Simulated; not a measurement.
Level of theory: DFT PBE, scalar-relativistic, plane waves, PAW. All cells share a 420 eV cutoff and Γ-centred k meshes spaced at most about 0.3 Å⁻¹ (about 0.25 or finer for metals, 2π included). No spin polarisation.

Each guess is relaxed in cell and atoms at zero pressure, on a coarse mesh first where it starts far from rest and then on a converged one. The steps can't lower the symmetry of the start, but it can rise. Energies are static (0 K, no zero-point motion).

Two unrelaxed guesses for Ga₃W:

A.

```xyz
4
Lattice="-2.6480 2.6480 2.6480 2.6480 -2.6480 2.6480 2.6480 2.6480 -2.6480" Properties=species:S:1:pos:R:3 pbc="T T T"
Ga    2.6480    0.0000    0.0000
Ga    0.0000    2.6480    0.0000
Ga    0.0000    0.0000    2.6480
W     0.0000    0.0000    0.0000
```

B.

```xyz
4
Lattice="0.0000 3.2354 3.2354 3.2354 0.0000 3.2354 3.2354 3.2354 0.0000" Properties=species:S:1:pos:R:3 pbc="T T T"
Ga    1.6177    1.6177    1.6177
Ga    4.8531    4.8531    4.8531
Ga    3.2354    3.2354    3.2354
W     0.0000    0.0000    0.0000
```

Problem. Which guess leads to the lower structure, and by how much?

Solution. B ends lower, by 217 meV/atom. A: Im-3m at 18.6 Å³/atom → Im-3m at 19.2 Å³/atom; B: Fm-3m at 16.9 Å³/atom → Fm-3m (BiF3 (D0_3) type) at 16.4 Å³/atom. Counting all near atoms (those within 1.25 times the shortest distance at each site; a plus sign parts nearer from farther groups), the end of A has Ga 6, W 6 and the end of B has Ga 8+6, W 8+6. End of A. Conventional cell: a = 5.355 Å. Around Ga lie 2 W at 2.68 Å and 4 Ga at 2.68 Å; W is surrounded by 6 Ga at 2.68 Å. End of B. Conventional cell: a = 6.408 Å. Ga on a site of symmetry -43m is surrounded by 4 Ga at 2.77 Å, 4 W at 2.77 Å and 6 Ga at 3.20 Å; Ga on a site of symmetry m-3m has 8 Ga at 2.77 Å and 6 W at 3.20 Å; W has 8 Ga at 2.77 Å and 6 Ga at 3.20 Å.

Ends held by symmetry can be saddle points. Neither end is the lowest form computed: that has space group P2_1/m (No. 11) and lies 0.43 eV/atom below the better end. Even the lowest of the cells shown lies +0.60 eV/atom against the elements. Spin–orbit coupling, which can matter for W, is left out. Some candidate types were left out of the draw beforehand, so a known form may be missing.
